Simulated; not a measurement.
# Cs2PdI6: a short molecular-dynamics run, part 2 of 2

A trajectory of Cs2PdI6, a distorted structure with 9 atoms that was not relaxed first: 30 steps of 1.5 fs under a Langevin thermostat at 900 K.

DFT PBE, plane waves, PAW, scalar-relativistic, no spin polarisation. Earlier steps stand in the parts before.

## Step 4: The trajectory

The trajectory, every 2 steps (energies from step 0); msd is the mean square displacement from the start, the centre of mass held:

```csv
time (fs),T (K),potential energy change (meV/atom),msd Cs (Å²),msd I (Å²),msd Pd (Å²)
0.0,800,0.0,0.000,0.000,0.000
3.0,881,-1.0,0.000,0.000,0.000
6.0,913,-1.6,0.002,0.000,0.000
9.0,941,-1.7,0.004,0.001,0.000
12.0,872,-1.6,0.007,0.001,0.000
15.0,765,-1.2,0.010,0.002,0.000
18.0,603,-0.7,0.014,0.002,0.001
21.0,632,-0.1,0.018,0.003,0.001
24.0,790,0.5,0.022,0.004,0.002
27.0,760,1.2,0.027,0.005,0.002
30.0,843,2.1,0.033,0.006,0.003
33.0,794,3.4,0.038,0.007,0.004
36.0,793,4.8,0.043,0.009,0.005
39.0,799,6.3,0.049,0.010,0.005
42.0,822,7.8,0.055,0.012,0.006
45.0,722,9.1,0.061,0.013,0.006
```

time (fs), T (K) and a bar:
```
      0.0        800 ####################
      1.5        881 ##########################
      4.5        857 ########################
      6.0        913 #############################
      7.5        854 ########################
     10.5        928 ##############################
     12.0        872 ##########################
     13.5        823 ######################
     15.0        765 #################
     18.0        603 #####
     19.5        542 
     21.0        632 #######
     24.0        790 ###################
     25.5        815 #####################
     27.0        760 #################
     30.0        843 #######################
     31.5        777 ##################
     33.0        794 ####################
     34.5        767 #################
     37.5        786 ###################
     39.0        799 ####################
     40.5        809 #####################
     43.5        704 #############
     45.0        722 ##############
```

Pair distribution over the second half of the run:

```csv
r (Å),g I–I
0.68,0.00
0.84,0.00
1.00,0.00
1.16,0.00
1.32,0.00
1.48,0.00
1.64,0.00
1.80,0.00
1.96,0.00
2.12,0.00
2.28,0.00
2.44,0.00
2.60,0.00
2.76,0.47
2.92,1.15
3.08,0.00
3.24,0.00
```

First peaks of g(r) (not always the tallest), and, where a minimum follows, the mean number of second-named atoms round a first-named one up to the next minimum:

```csv
pair,peak (Å),height,minimum (Å),neighbours
I–I,2.84,1.3,-,-
```

## Step 5: Positions and forces

Positions (Å) and forces (eV/Å):

```xyz
9
Lattice="-4.673 4.628 4.748 4.715 -4.467 4.633 4.701 4.495 -4.592" Properties=species:S:1:pos:R:3:forces:R:3 pbc="T T T" time_fs=6.0 T=913 dE=-0.0140
Pd    0.036    0.167    9.356    0.012   -0.147   -0.033
Cs    0.018    4.547    2.495    0.025    0.030   -0.084
Cs    4.811    0.086    2.368   -0.044    0.035   -0.014
I     2.780    2.771    4.733    0.386    0.216    0.030
I    -2.714    2.757    4.673   -0.399    0.180    0.070
I     1.910    1.874   -0.032   -0.150   -0.112    0.053
I     2.817   -2.559    4.643    0.178   -0.169   -0.011
I     0.022    0.092    6.058   -0.006   -0.042    0.202
I     0.001    0.074    3.258   -0.001    0.009   -0.213
9
Lattice="-4.673 4.628 4.748 4.715 -4.467 4.633 4.701 4.495 -4.592" Properties=species:S:1:pos:R:3:forces:R:3 pbc="T T T" time_fs=12.0 T=872 dE=-0.0140
Pd    0.033    0.164    9.360    0.078   -0.170   -0.046
Cs    0.003    4.523    2.518    0.034    0.050   -0.117
Cs    4.847    0.112    2.348   -0.058    0.034    0.011
I     2.773    2.778    4.735    0.385    0.164    0.032
I    -2.703    2.768    4.672   -0.421    0.135    0.092
I     1.892    1.876   -0.033   -0.083   -0.082    0.059
I     2.842   -2.563    4.635    0.065   -0.090   -0.014
I     0.013    0.077    6.069    0.000   -0.042    0.109
I     0.001    0.073    3.253   -0.001    0.001   -0.125
9
Lattice="-4.673 4.628 4.748 4.715 -4.467 4.633 4.701 4.495 -4.592" Properties=species:S:1:pos:R:3:forces:R:3 pbc="T T T" time_fs=16.5 T=718 dE=-0.0087
Pd    0.031    0.156    9.359    0.127   -0.147   -0.054
Cs   -0.006    4.505    2.533    0.044    0.064   -0.140
Cs    4.870    0.130    2.335   -0.064    0.034    0.029
I     2.767    2.779    4.738    0.390    0.137    0.030
I    -2.696    2.778    4.669   -0.421    0.074    0.107
I     1.883    1.874   -0.033   -0.049   -0.072    0.058
I     2.864   -2.566    4.630   -0.027   -0.042   -0.018
I     0.009    0.070    6.075    0.002   -0.043    0.083
I     0.004    0.071    3.255   -0.003   -0.005   -0.097
9
Lattice="-4.673 4.628 4.748 4.715 -4.467 4.633 4.701 4.495 -4.592" Properties=species:S:1:pos:R:3:forces:R:3 pbc="T T T" time_fs=22.5 T=686 dE=0.0016
Pd    0.027    0.143    9.355    0.231   -0.048   -0.065
Cs   -0.010    4.486    2.555    0.055    0.081   -0.168
Cs    4.897    0.151    2.320   -0.069    0.032    0.046
I     2.769    2.774    4.737    0.368    0.102    0.032
I    -2.687    2.789    4.665   -0.423    0.007    0.125
I     1.875    1.876   -0.033   -0.040   -0.102    0.058
I     2.891   -2.563    4.623   -0.120   -0.024   -0.020
I     0.010    0.058    6.083    0.004   -0.041    0.047
I     0.009    0.067    3.258   -0.004   -0.008   -0.055
9
Lattice="-4.673 4.628 4.748 4.715 -4.467 4.633 4.701 4.495 -4.592" Properties=species:S:1:pos:R:3:forces:R:3 pbc="T T T" time_fs=28.5 T=750 dE=0.0147
Pd    0.031    0.126    9.349    0.260    0.102   -0.072
Cs   -0.011    4.469    2.578    0.063    0.097   -0.194
Cs    4.926    0.170    2.304   -0.073    0.032    0.061
I     2.778    2.769    4.728    0.330    0.050    0.038
I    -2.678    2.794    4.668   -0.400   -0.062    0.133
I     1.862    1.880   -0.036    0.016   -0.128    0.059
I     2.920   -2.557    4.618   -0.194   -0.045   -0.026
I     0.013    0.040    6.098    0.003   -0.035   -0.070
I     0.011    0.060    3.249   -0.004   -0.011    0.072
9
Lattice="-4.673 4.628 4.748 4.715 -4.467 4.633 4.701 4.495 -4.592" Properties=species:S:1:pos:R:3:forces:R:3 pbc="T T T" time_fs=33.0 T=794 dE=0.0305
Pd    0.044    0.111    9.343    0.169    0.260   -0.076
Cs   -0.007    4.456    2.595    0.065    0.110   -0.215
Cs    4.943    0.185    2.293   -0.074    0.033    0.069
I     2.782    2.768    4.720    0.330    0.023    0.045
I    -2.670    2.795    4.670   -0.364   -0.121    0.138
I     1.853    1.884   -0.038    0.079   -0.146    0.057
I     2.942   -2.543    4.615   -0.201   -0.116   -0.029
I     0.015    0.029    6.108    0.001   -0.031   -0.155
I     0.015    0.055    3.240   -0.006   -0.011    0.165
9
Lattice="-4.673 4.628 4.748 4.715 -4.467 4.633 4.701 4.495 -4.592" Properties=species:S:1:pos:R:3:forces:R:3 pbc="T T T" time_fs=39.0 T=799 dE=0.0570
Pd    0.055    0.100    9.332    0.090    0.415   -0.081
Cs    0.003    4.441    2.623    0.065    0.127   -0.243
Cs    4.964    0.203    2.280   -0.072    0.033    0.078
I     2.787    2.765    4.709    0.328    0.007    0.055
I    -2.667    2.796    4.669   -0.318   -0.181    0.143
I     1.845    1.890   -0.037    0.150   -0.171    0.050
I     2.972   -2.521    4.610   -0.232   -0.196   -0.034
I     0.022    0.013    6.121   -0.003   -0.026   -0.232
I     0.022    0.042    3.231   -0.010   -0.008    0.262
9
Lattice="-4.673 4.628 4.748 4.715 -4.467 4.633 4.701 4.495 -4.592" Properties=species:S:1:pos:R:3:forces:R:3 pbc="T T T" time_fs=45.0 T=722 dE=0.0823
Pd    0.058    0.100    9.322    0.105    0.434   -0.076
Cs    0.011    4.424    2.648    0.060    0.144   -0.266
Cs    4.984    0.220    2.263   -0.069    0.030    0.094
I     2.795    2.764    4.695    0.309   -0.003    0.066
I    -2.666    2.793    4.674   -0.314   -0.191    0.142
I     1.835    1.893   -0.026    0.239   -0.160    0.035
I     3.004   -2.497    4.613   -0.314   -0.223   -0.047
I     0.029    0.001    6.130   -0.006   -0.025   -0.268
I     0.032    0.030    3.228   -0.012   -0.006    0.319
```

## Step 6: What came out

This closing draws on all 2 parts.

```
                             quantity                           value
                               length              30 steps of 1.5 fs
     temperature, first and last step                   800 and 722 K
             temperature, second half   mean 776 K, from 686 to 843 K
        potential energy, second half      +4 meV/atom from the start
mean square displacement, second half  Cs 0.040, I 0.008, Pd 0.004 Å²
```

Against a set 900 K the second half averages 776 K with a spread of 42 K (in equilibrium 9 atoms would scatter by about 245 K, over a far longer run). No atom gets farther than 0.26 Å from its start, with the drift of the whole removed, against a typical distance of 2.7 Å between sites at the start. 45 fs on 9 atoms is far too short and small for converged averages. The k-mesh is coarse.

The run behind this (9 atoms in its input) took 9.2 min of wall time on 2 threads of Arm Neoverse N1. Command: `dft run input.yaml --threads 2 --pin off --max-ram 2560MiB --backend cpu --events-out ev --progress --plain --runs-dir out`. The host was shared with other jobs. The program was a development build.
